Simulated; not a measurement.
Method: DFT PBE, scalar-relativistic, plane waves, PAW. Plane waves to 420 eV, a 6×6×8 mesh through Γ for the 8-atom cell and 0.02 eV Gaussian smearing; no spin polarisation.

Formation energies are uncorrected and refer to the elements' standard structures at the same level (O₂ as a molecule).

Q: Find a candidate orthorhombic wide-gap insulator with formula Mg₃ZnO₄, with a gap near 3.2 eV, a formation energy near −2.34 eV/atom and about 10 Å³ per atom, in a cell of 8 atoms.

A: Mg₃ZnO₄, space group Cmmm (No. 65). Mg on a site of symmetry 2/m is surrounded by 6 O at 2.14 Å; Mg on a site of symmetry mmm has 6 O at 2.11 Å; Zn has 6 O at 2.16 Å; around O on a site of symmetry m2m lie 5 Mg at 2.11–2.14 Å and 1 Zn at 2.16 Å; 1 more site not described.

```
Mg Zn O
1.0
     3.01947   -4.27216    0.00000
     3.01947    4.27216    0.00000
     0.00000    0.00000    3.02524
Mg Zn O
3 1 4
Direct
  0.00000 0.50000 0.50000
  0.50000 0.00000 0.50000
  0.00000 0.00000 0.00000
  0.50000 0.50000 0.00000
  0.24701 0.75299 0.00000
  0.75544 0.75544 0.50000
  0.24456 0.24456 0.50000
  0.75299 0.24701 0.00000
```

The volume per atom is 9.76 Å³ and the density is 4.30 g/cm³. The energy over the elements is −2.335 eV/atom. The gap on the 6×6×8 mesh of the 8-atom cell is 3.18 eV.

The cell was found from a structure generator's guess, not taken from experiment. The answer needn't be unique; the calculation gave this one.

Kohn–Sham gaps at this level usually fall short of measured ones. A structure relaxed within its symmetry needn't be a true minimum.

Timing: of two of the runs behind this (PBE cell relaxation; inputs of 8 atoms), the shorter needed 18 s of wall time and the longer 72 s, on one thread of Intel Xeon at 2.7 GHz. Launch command: `dft run input.yaml --threads 1 --pin off --max-ram 2560MiB --backend cpu --events-out ev --progress --plain --runs-dir out`. The hosts were shared, and the program was a development build.
